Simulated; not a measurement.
# zincblende-structured RaS

The computed numbers are results of PBE, scalar-relativistic (no spin polarisation) in a plane-wave PAW code at 600 eV, 8×8×8 k-mesh, Gaussian smearing of 0.05 eV. The datasets are the program's generated set soft_2.

```
CELL_PARAMETERS angstrom
0.00000 3.62094 3.62094
3.62094 0.00000 3.62094
3.62094 3.62094 0.00000
ATOMIC_POSITIONS crystal
Ra 0.00000 0.00000 0.00000
S 0.25000 0.25000 0.25000
```

This is a trial structure: the heavier alkaline earths' oxides and chalcogenides take the rock-salt structure.

The geometry was relaxed with PBE and stays fixed; the gap of the first row includes a band path, the others are on their meshes. A negative pressure means that the level wants a smaller cell.

| level | k-mesh | gap (eV) | P (GPa) | rough cost (core-min) |
| --- | --- | --- | --- | --- |
| PBE | 8×8×8 | 2.16 | 0.0 | – |

(1) One more run on this cell gave a gap of 2.48 eV, a pressure of 0.0 GPa. Which level was it?
A. PBE with spin–orbit coupling (8×8×8)
B. LDA (8×8×8)
C. r²SCAN (8×8×8)
D. PBEsol (8×8×8)

(2) One more run on this cell gave a gap of 1.85 eV, a pressure of -1.9 GPa. Which level was it?
A. PBEsol (8×8×8)
B. r²SCAN (8×8×8)
C. LDA (8×8×8)
D. PBE with spin–orbit coupling (8×8×8)

Answers:

(1) C.

(2) C.

The levels offered and not asked for:
| level | k-mesh | gap (eV) | P (GPa) | rough cost (core-min) |
| --- | --- | --- | --- | --- |
| PBE with spin–orbit coupling | 8×8×8 | 2.04 | -0.1 | 0.5 |
| PBEsol | 8×8×8 | 2.05 | -1.1 | 0.1 |

**Why the levels differ.**

To first order a pressure P at this geometry moves the equilibrium volume by ΔV/V ≈ P/B0, with B0 = 25 GPa from PBE's equation of state: PBE with spin–orbit coupling −0.12/25.3 = −0.5 %, about 47.3 Å³/atom; PBEsol −1.09/25.3 = −4.3 %, about 45.4 Å³/atom; LDA −1.85/25.3 = −7.3 %, about 44.0 Å³/atom (from 47.47). These are estimates, not relaxations, and those over 6 % overshoot where the cell shrinks, since it stiffens.

The pressures rise from LDA over PBEsol to PBE. The gradient terms favour an uneven density and so weaken the binding; PBEsol's are smaller than PBE's, and LDA has none.

Spin–orbit coupling narrows the gap on the mesh by 0.13 eV: it mixes and splits the levels near the band edges, and the outer parts move into the gap.

Semilocal functionals underestimate band gaps, commonly by a third or more.

Pressures are a third of the stress tensor's trace; costs are rough, on shared cores.
